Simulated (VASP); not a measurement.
Input and output of a VASP PBEsol single-point calculation on GaP (distorted CsCl)

INCAR

```
LREAL = .FALSE.
IBRION = -1
NSW = 0
ENCUT = 520
GGA = PS
NELM = 120
PREC = Accurate
LASPH = .TRUE.
ISMEAR = -1
SIGMA = 0.02
NBANDS = 16
LWAVE = .FALSE.
LCHARG = .FALSE.
EDIFF = 1E-7
ISIF = 2
```

KPOINTS

```
KPOINTS created by Atomic Simulation Environment
0
Gamma
6 6 6
0 0 0
```

POSCAR

```
Ga P
 1.0000000000000000
     3.2023999999999999   -0.0510000000000000    0.0162000000000000
    -0.0510000000000000    3.2658000000000000    0.0767000000000000
     0.0162000000000000    0.0767000000000000    3.2755000000000001
 Ga  P
   1   1
Cartesian
  3.1578984599999997  0.0775004700000000  3.2883354300000001
  1.6915231199999998  1.6217051400000000  1.7621304000000002
```

VASP ran with the recommended PBE PAW datasets (18 valence electrons in the cell).

Command

```
mpirun -np 1 vasp_std
```

From OUTCAR

```
k-points           NKPTS =    112   k-points in BZ     NKDIM =    112   number of bands    NBANDS=     16

   NELECT =      18.0000    total number of electrons

   dimension x,y,z NGX =    24 NGY =   24 NGZ =   24
   dimension x,y,z NGXF=    48 NGYF=   48 NGZF=   48

  energy-cutoff  :      520.00
  volume of cell :       34.23
      direct lattice vectors                 reciprocal lattice vectors
     3.202400000 -0.051000000  0.016200000     0.312352501  0.004916804 -0.001659969
    -0.051000000  3.265800000  0.076700000     0.004916804  0.306449573 -0.007200224
     0.016200000  0.076700000  3.275500000    -0.001659969 -0.007200224  0.305473714

 k-points in reciprocal lattice and weights: KPOINTS created by Atomic Simulation Env
   0.00000000  0.00000000  0.00000000       0.005
   0.16666667  0.00000000  0.00000000       0.009
   0.33333333  0.00000000 -0.00000000       0.009
   0.50000000  0.00000000 -0.00000000       0.005
   0.00000000  0.16666667  0.00000000       0.009
   0.16666667  0.16666667 -0.00000000       0.009
   0.33333333  0.16666667 -0.00000000       0.009
   0.50000000  0.16666667 -0.00000000       0.009
   ...

 E-fermi :   6.6569

 k-point     1 :       0.0000    0.0000    0.0000
  band No.  band energies     occupation
      1      -8.0330      2.00000
      2      -8.0156      2.00000
      3      -7.8961      2.00000
      4      -7.8944      2.00000
      5      -7.8890      2.00000
      6      -6.7162      2.00000
      7       5.4204      2.00000
      8       5.5874      2.00000
      9       6.0770      2.00000
     10       6.3862      2.00000
     11      11.0379      0.00000
     12      11.1312      0.00000
     13      16.4335      0.00000
     14      17.1317      0.00000
     15      17.7600      0.00000
     16      19.9908      0.00000

 k-point     2 :       0.1667    0.0000    0.0000
  band No.  band energies     occupation
      1      -8.0120      2.00000
      2      -8.0047      2.00000
      3      -7.9115      2.00000
      4      -7.9028      2.00000
      5      -7.8933      2.00000
      6      -6.3526      2.00000
      7       3.0280      2.00000
      8       5.9289      2.00000
      9       6.4203      1.99999
     10       7.1529      0.00000
     11      11.3757      0.00000
     12      13.1924      0.00000
     13      15.3066      0.00000
     14      15.4027      0.00000
     15      16.4148      0.00000
     16      20.2449      0.00000

 k-point     3 :       0.3333    0.0000   -0.0000
  band No.  band energies     occupation
      1      -8.0047      2.00000
      2      -7.9522      2.00000
      3      -7.9420      2.00000
      4      -7.9300      2.00000
      5      -7.8892      2.00000
      6      -5.3267      2.00000
      7       0.0465      2.00000
      8       6.8234      0.00048
      9       7.2599      0.00000
     10       8.3039      0.00000
     11      12.1865      0.00000
     12      12.2969      0.00000
     13      12.8879      0.00000
     14      13.2077      0.00000
     15      17.8913      0.00000
     16      19.3430      0.00000

 k-point     4 :       0.5000    0.0000   -0.0000
  band No.  band energies     occupation
      1      -8.0012      2.00000
      2      -7.9601      2.00000
      3      -7.9434      2.00000
      4      -7.9234      2.00000
      5      -7.8873      2.00000
      6      -4.3666      2.00000
      7      -1.6082      2.00000
      8       7.5311      0.00000
      9       7.9015      0.00000
     10       9.8340      0.00000
     11      10.2864      0.00000
     12      11.4280      0.00000
     13      11.9024      0.00000
     14      13.2294      0.00000
     15      16.2646      0.00000
     16      21.0886      0.00000

 k-point     5 :       0.0000    0.1667    0.0000
  band No.  band energies     occupation
      1      -8.0269      2.00000
      2      -7.9934      2.00000
      3      -7.9093      2.00000
      4      -7.9049      2.00000
      5      -7.8898      2.00000
      6      -6.3668      2.00000
      7       2.6935      2.00000
      8       6.1440      2.00000
      9       6.6282      1.61498
     10       7.3181      0.00000
     11      11.4120      0.00000
     12      12.9554      0.00000
     13      14.9614      0.00000
     14      15.6031      0.00000
     15      16.3308      0.00000
     16      20.5842      0.00000

 k-point     6 :       0.1667    0.1667   -0.0000
  band No.  band energies     occupation
      1      -8.0040      2.00000
      2      -7.9841      2.00000
      3      -7.9273      2.00000
      4      -7.9073      2.00000
      5      -7.9026      2.00000
      6      -5.9768      2.00000
      7       2.4742      2.00000
      8       4.1953      2.00000
      9       6.4867      1.99960
     10       8.6950      0.00000
     11      12.3789      0.00000
     12      13.5945      0.00000
     13      14.4266      0.00000
     14      14.6458      0.00000
     15      16.7036      0.00000
     16      18.6203      0.00000

 k-point     7 :       0.3333    0.1667   -0.0000
  band No.  band energies     occupation
      1      -7.9900      2.00000
      2      -7.9732      2.00000
      3      -7.9334      2.00000
      4      -7.9309      2.00000
      5      -7.9006      2.00000
      6      -4.9284      2.00000
      7       0.2693      2.00000
      8       4.2819      2.00000
      9       7.3218      0.00000
     10       9.3077      0.00000
     11      10.5641      0.00000
     12      12.9996      0.00000
     13      13.8945      0.00000
     14      14.5906      0.00000
     15      18.1200      0.00000
     16      19.2391      0.00000

 k-point     8 :       0.5000    0.1667   -0.0000
  band No.  band energies     occupation
      1      -7.9974      2.00000
      2      -7.9826      2.00000
      3      -7.9467      2.00000
      4      -7.9059      2.00000
      5      -7.8970      2.00000
      6      -4.0120      2.00000
      7      -1.2415      2.00000
      8       5.3349      2.00000
      9       7.6921      0.00000
     10       7.9085      0.00000
     11      11.2588      0.00000
     12      11.9977      0.00000
     13      12.7797      0.00000
     14      14.8149      0.00000
     15      18.5520      0.00000
     16      19.0172      0.00000

 k-point     9 :      -0.3333    0.1667   -0.0000
  band No.  band energies     occupation
      1      -7.9880      2.00000
      2      -7.9790      2.00000
      3      -7.9339      2.00000
      4      -7.9305      2.00000
      5      -7.9002      2.00000
      6      -5.0027      2.00000
      7       0.4745      2.00000
      8       4.5607      2.00000
      9       7.2565      0.00000
     10       8.6649      0.00000
     11      10.3753      0.00000
     12      13.1647      0.00000
     13      14.0801      0.00000
     14      14.4214      0.00000
     15      18.1765      0.00000
     16      19.3219      0.00000

 k-point    10 :      -0.1667    0.1667   -0.0000
  band No.  band energies     occupation
      1      -8.0036      2.00000
      2      -7.9820      2.00000
      3      -7.9352      2.00000
      4      -7.9071      2.00000
      5      -7.9022      2.00000
      6      -6.0162      2.00000
      7       2.8355      2.00000
      8       4.1631      2.00000
      9       6.4450      1.99995
     10       8.5769      0.00000
     11      11.8222      0.00000
     12      13.5391      0.00000
     13      14.0020      0.00000
     14      14.8439      0.00000
     15      16.9857      0.00000
     16      18.4867      0.00000

 k-point    11 :       0.0000    0.3333    0.0000
  band No.  band energies     occupation
      1      -8.0198      2.00000
      2      -7.9475      2.00000
      3      -7.9344      2.00000
      4      -7.9294      2.00000
      5      -7.8875      2.00000
      6      -5.3795      2.00000
      7      -0.2107      2.00000
      8       6.9690      0.00000
      9       7.4071      0.00000
     10       8.5932      0.00000
     11      11.8913      0.00000
     12      12.3711      0.00000
     13      13.0216      0.00000
     14      13.5410      0.00000
     15      17.7924      0.00000
     16      18.6069      0.00000

 k-point    12 :       0.1667    0.3333   -0.0000
  band No.  band energies     occupation
      1      -7.9987      2.00000
      2      -7.9677      2.00000
      3      -7.9320      2.00000
      4      -7.9292      2.00000
      5      -7.9012      2.00000
      6      -4.9664      2.00000
      7       0.0382      2.00000
      8       4.5781      2.00000
      9       7.2710      0.00000
     10       9.4068      0.00000
     11      10.6302      0.00000
     12      12.6514      0.00000
     13      14.1372      0.00000
     14      14.9020      0.00000
     15      18.5277      0.00000
     16      18.9266      0.00000

 ...

  Total       -1.1619237     -0.9726807     -0.8736032     -0.4013248      0.0711580      0.1410554
  in kB      -54.3882246    -45.5299938    -40.8922960    -18.7855244      3.3308195      6.6026322
  external PRESSURE =     -46.9368381 kB  Pullay stress =       0.0000000 kB

 POSITION                                       TOTAL-FORCE (eV/Angst)
 -----------------------------------------------------------------------------------
      3.15790      0.07750      3.28834         0.011825     -0.050038      0.070629
      1.69152      1.62171      1.76213        -0.011825      0.050038     -0.070629
 -----------------------------------------------------------------------------------
    total drift:                               -0.000175      0.000421      0.000025

  FREE ENERGIE OF THE ION-ELECTRON SYSTEM (eV)
  ---------------------------------------------------
  free  energy   TOTEN  =        -8.5423791140 eV

  energy  without entropy=       -8.5404495329  energy(sigma->0) =       -8.54141432
```

```
gap between bands v and c on the k mesh : -3.13 eV (bands overlap: a metal)
least direct gap on the k mesh          : 0.18 eV
pressure                                : -4.7 GPa
largest force                           : 0.09 eV/Å
```

Band v is the last that the valence electrons fill when counted band by band, and c is the next.

The run took about 12 s on one core of a shared host (Intel Xeon 6975P-C) and held 0.18 GiB at most.
